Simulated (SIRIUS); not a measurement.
BAs:

```
CELL_PARAMETERS angstrom
3.23587 0.00000 0.00000
0.00000 3.23587 0.00000
0.00000 0.00000 3.23587
ATOMIC_POSITIONS crystal
B 0.00000 0.00000 0.00000
As 0.50000 0.50000 0.50000
```

The cell was built by a generator and needn't be a form met in nature.

* Program: SIRIUS 7.12.0
* Task: single point
* Functional: PBE
* Potentials or basis: all-electron FP-LAPW
* Cutoff: 187 eV
* Basis: apw+lo standard
* k mesh: 8 × 8 × 8
* Occupations: fermi-dirac, width 0.05 eV
* Spin: no spin polarisation

On this cell: largest force zero by symmetry; band gap on the k mesh none (metal or under the smearing width).

The same run follows on a disturbed copy (atoms moved at random):

```
CELL_PARAMETERS angstrom
3.23587 0.00000 0.00000
0.00000 3.23587 0.00000
0.00000 0.00000 3.23587
ATOMIC_POSITIONS crystal
B 0.00470 0.00691 0.99551
As 0.50243 0.49063 0.51262
```

Task: What changes?

Result: The energy (extrapolated to zero smearing) moves by -4.0 meV/atom; largest force 0.210 eV/Å; band gap on the k mesh none (metal or under the smearing width).

Forces on the atoms (eV/Å):
```
B    0.020  0.144 -0.151
As  -0.020 -0.144  0.151
```

The energy falls, though the first cell shows no forces: that form is unstable against this distortion, unless noise or another electronic state is at work.

Of two timed runs behind this (PBE single point; inputs of 2 atoms), the shorter took 82 s of wall time and the longer 5.6 min, on one thread of Intel Xeon at 2.5 GHz (Skylake/Cascade Lake). The hosts were shared with other jobs, which can slow a run.
